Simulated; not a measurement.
# Structure search for Ge₇As

Level of theory: DFT PBE, scalar-relativistic, plane waves, PAW. All cells share a 420 eV cutoff and Γ-centred k meshes spaced at most about 0.3 Å⁻¹ (about 0.25 or finer for metals, 2π included). No spin polarisation.

The zero of energy is the elements' standard structures at the same level; no fitted shifts are applied.

All energies are static (0 K, no zero-point motion). Only the structures computed here compete, so a lower one can exist. The k mesh leaves some 4 meV/atom of noise in the energy of each metallic cell. No dispersion correction is applied, so the spacing and binding between layers, chains or molecules are poorly described (P-3m1), and this can change margins and order among such cells. The reference form of As is held partly by dispersion forces, which this level lacks.

Invented guesses were relaxed alike, and ends that match in structure were merged. ΔE counts from the first row. Coordination counts Ge atoms around As (those within 1.25 times the shortest such distance or 1.15 times the sum of covalent radii).

```csv
#,reached from,type and space group,atoms,Å³/atom,coordination,ΔE (meV/atom),gap on mesh (eV)
1,a cell proposed by chemical analogy,P-3m1 (No. 164),16,23.8,As 3,0,0.00
2,a cell proposed by chemical analogy,R-3m (No. 166),16,24.6,As 3,51,0.00
3,Si7Ge type (P-43m),P-43m (No. 215),8,24.7,As 4,54,0.00
4,a cell proposed by chemical analogy,P-6m2 (No. 187),16,24.4,As 3,64,0.00
```

The lowest: Space group P-3m1 (No. 164), trigonal, a = 4.037 Å, c = 27.004 Å. Ge on its first site has 4 Ge at 2.48–2.49 Å; around Ge on its second site lie 1 Ge at 2.49 Å and 3 As at 2.56 Å; Ge on its third site is surrounded by 4 Ge at 2.48–2.50 Å; Ge on its fourth site is surrounded by 4 Ge at 2.48–2.50 Å; As has 3 Ge at 2.56 Å; 3 more sites not described. Its energy over the elements is 0.00 eV/atom. The formation energy is too near zero to say whether this cell lies below the elements. An observed structure of this formula, if there is one, may be missing.

```
Ge As
1.0
     4.03703    0.00000    0.00000
    -2.01851    3.49617    0.00000
     0.00000    0.00000   27.00384
Ge As
14 2
Direct
  0.00000 0.00000 0.67556
  0.00000 0.00000 0.58324
  0.33333 0.66667 0.79899
  0.33333 0.66667 0.70652
  0.66667 0.33333 0.92259
  0.66667 0.33333 0.83020
  0.00000 0.00000 0.32444
  0.00000 0.00000 0.41676
  0.00000 0.00000 0.04618
  0.00000 0.00000 0.95382
  0.33333 0.66667 0.07741
  0.33333 0.66667 0.16980
  0.66667 0.33333 0.20101
  0.66667 0.33333 0.29348
  0.33333 0.66667 0.45582
  0.66667 0.33333 0.54419
```

The second: Space group R-3m (No. 166), trigonal, a = 8.178 Å, c = 20.426 Å. Ge on a site of symmetry 3m has 4 Ge at 2.50–2.52 Å; around Ge on a site of symmetry m lie 4 Ge at 2.50–2.53 Å; Ge on a second site of symmetry m is surrounded by 3 Ge at 2.49–2.51 Å and 1 As at 2.53 Å; As has 3 Ge at 2.53 Å and 1 As at 2.68 Å. Counting Ge atoms around As, the first and the second both have As 3. The first holds Ge–Ge nets (shortest 2.48 Å); the second holds Ge–Ge bonds in all directions (shortest 2.49 Å). Cells relaxed within their symmetry can be saddle points.

```xyz
16
Lattice="4.0889 2.3607 6.8086 -4.0889 2.3607 6.8086 0.0000 -4.7214 6.8086" Properties=species:S:1:pos:R:3 pbc="T T T"
Ge    0.0000    0.0000    8.9511
Ge    2.0314   -1.1728    8.0753
Ge    2.0129   -1.1621   15.7755
Ge    0.0000    2.3243   15.7755
Ge   -2.0129   -1.1621   15.7755
Ge   -2.0314   -1.1728    8.0753
Ge    0.0000    2.3456    8.0753
Ge    0.0000   -2.3243    4.6503
Ge    2.0129    1.1621    4.6503
Ge   -2.0129    1.1621    4.6503
Ge    0.0000   -2.3456   12.3505
Ge    0.0000    0.0000   11.4747
Ge    2.0314    1.1728   12.3505
Ge   -2.0314    1.1728   12.3505
As    0.0000    0.0000    1.3404
As    0.0000    0.0000   19.0854
```

Some candidate types were left out of the draw beforehand, so a known form may be missing.
